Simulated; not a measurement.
Rb2ClF as one 4-atom ordering (R-3m) on the rocksalt lattice, relaxed with r2SCAN. Space group R-3m (No. 166), trigonal; conventional cell a = 4.295 Å, c = 21.400 Å, 28.49 Å³ an atom. Around F lie 6 Rb at 2.90 Å; around Cl lie 6 Rb at 3.23 Å; around Rb lie 3 F at 2.90 Å and 3 Cl at 3.23 Å.

The axes x, y and z are those of this cell:
```
CELL_PARAMETERS angstrom
2.14755 1.23989 7.13338
-2.14755 1.23989 7.13338
0.00000 -2.47978 7.13338
ATOMIC_POSITIONS crystal
F 0.00000 0.00000 0.00000
Cl 0.50000 0.50000 0.50000
Rb 0.26339 0.26339 0.26339
Rb 0.73661 0.73661 0.73661
```

Unstrained: PBE gives a direct gap of 4.885 eV at Γ. With r2SCAN the gap is 5.491 eV and direct, at Γ. Meshes: PBE 8×8×8, r2SCAN 8×8×8. Strains are changes of length per length. After each strain the atoms were relaxed again with r2SCAN within the symmetry that the strain leaves, so tilts or polar shifts that break it weren't tested; points keep the names that they have in the unstrained zone. (Calculated; spin-unpolarised; the phase may be known or hypothetical.)

Task: Estimate what epitaxial +4.07 % in the xy plane, free normal strain -4.42 % does to the gap.

Result: PBE: the gap goes from 4.885 to 4.947 eV (+0.062 eV); with r2SCAN the top three valence levels at Γ, grouped 2+1 from the top over 407 meV, become 2+1 over 210 meV. r2SCAN: the gap goes from 5.491 to 5.574 eV (+0.083 eV). The r2SCAN energy rises by 8.2 meV an atom.

The splittings at Γ are without spin-orbit coupling, which regroups them where it is of like size or larger.

Wall time of the runs with 4 atoms in the input: PBE band structure, 9.4 s on 2 threads; PBE single point, 13 s on 4 threads; r2SCAN single point (2 runs), 17 to 22 s each on 2 to 4 threads; r2SCAN relaxation, 36 s on 2 threads; PBE relaxation, 40 s on 2 threads. The processor wasn't recorded. The times give a sense of scale, and aren't a controlled comparison. The program was a development build.
